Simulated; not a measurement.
## Trial structures of ScAl₂As₃: starts and ends

Theory: DFT PBE, scalar-relativistic, plane waves, PAW. All cells share a 420 eV cutoff and Γ-centred k meshes spaced about 0.3 Å⁻¹ or finer (0.25 for metals, 2π included). No spin polarisation in the final relaxations.

Each guess was relaxed in cell and atoms at zero pressure, within the symmetry of its start. Temperature and zero-point effects are left out. Coordination counts As atoms around Al and Sc (those within 1.25 times the shortest such distance or 1.15 times the sum of covalent radii; a plus sign parts nearer from farther groups).

```csv
guess,made from,start group,V start (Å³/atom),end group,V end (Å³/atom),coordination at the end,gap on mesh (eV),E over the lowest end (meV/atom)
1,a cell proposed by chemical analogy,Cmc2_1,19.3,?,?,?,?,?
2,a cell proposed by chemical analogy,P3m1,19.3,P3m1,23.3,"Sc 3+3, Al 4",0.70,0
3,a cell proposed by chemical analogy,Imm2,19.3,Imm2,25.2,"Sc 4, Al 4",1.37,46
4,a cell proposed by chemical analogy,Immm,19.3,Immm,19.5,"Sc 6, Al 6",0,98
```

Guess 1 as it starts:

```cif
data_structure
_symmetry_space_group_name_H-M 'Cmc2_1'
_symmetry_Int_Tables_number 36
_cell_length_a 11.4000
_cell_length_b 6.5700
_cell_length_c 6.1900
_cell_angle_alpha 90.000
_cell_angle_beta 90.000
_cell_angle_gamma 90.000
_cell_volume 463.62
loop_
_atom_site_label
_atom_site_type_symbol
_atom_site_symmetry_multiplicity
_atom_site_Wyckoff_symbol
_atom_site_fract_x
_atom_site_fract_y
_atom_site_fract_z
_atom_site_occupancy
Sc1 Sc 4 a 0.00000 0.83000 0.99000 1
Al1 Al 8 b 0.83000 0.34000 0.00000 1
As1 As 8 b 0.65500 0.18000 0.89000 1
As2 As 4 a 0.00000 0.14000 0.88000 1
```

**Question.** Fill in the missing row: what does this guess relax into, and where does it rank?

**Answer.** It ends in Sc and Al ordered on wurtzite sites, space group Cmc2_1 (No. 36), with a = 12.580 Å, b = 7.287 Å, c = 6.573 Å, 25.1 Å³/atom and a gap of 1.51 eV. It lies 32 meV/atom over the lowest end, above guess 2 and below guess 3. Counting As atoms around Al and Sc, this end has Sc 4, Al 4 and the lowest (guess 2) has Sc 3+3, Al 4.

```cif
data_structure
_symmetry_space_group_name_H-M 'Cmc2_1'
_symmetry_Int_Tables_number 36
_cell_length_a 12.5799
_cell_length_b 7.2867
_cell_length_c 6.5727
_cell_angle_alpha 90.000
_cell_angle_beta 90.000
_cell_angle_gamma 90.000
_cell_volume 602.49
loop_
_atom_site_label
_atom_site_type_symbol
_atom_site_symmetry_multiplicity
_atom_site_Wyckoff_symbol
_atom_site_fract_x
_atom_site_fract_y
_atom_site_fract_z
_atom_site_occupancy
Sc1 Sc 4 a 0.50000 0.66807 0.51251 1
Al1 Al 8 b 0.33070 0.16416 0.49596 1
As1 As 8 b 0.67648 0.84355 0.61986 1
As2 As 4 a 0.50000 0.31293 0.60585 1
```

The zero of energy is the elements' standard structures at the same level; no fitted shifts are applied.

**Question.** Is the lowest end bound against the elements?

**Answer.** Yes: its formation energy is −0.619 eV/atom. A negative formation energy is needed for stability but isn't enough: competing phases decide.

For metals, differences of a few meV/atom aren't resolved. Kohn–Sham gaps at this level usually fall short of measured ones. The reference form of As is held partly by dispersion forces, which this level lacks. With atoms moved at random, P3m1, Cmc2_1 and Imm2 came back. Without a clear test, and held by symmetry: Immm. A lower structure may well exist outside this small set. Some structure types and database cells were kept out of the candidates from the start, so a known form may be missing.

Time and hardware: 8 of the runs behind this (PBE cell relaxation; inputs of 6 to 12 atoms) needed 14 to 95 s of wall time each (median 63 s), on one thread of Intel Xeon 6975P-C (Granite Rapids). Launch command: `dft run input.yaml --threads 1 --pin off --max-ram 2560MiB --backend cpu --events-out ev --progress --plain --runs-dir out`. The hosts were shared, so the times are rough. The program was a development build.
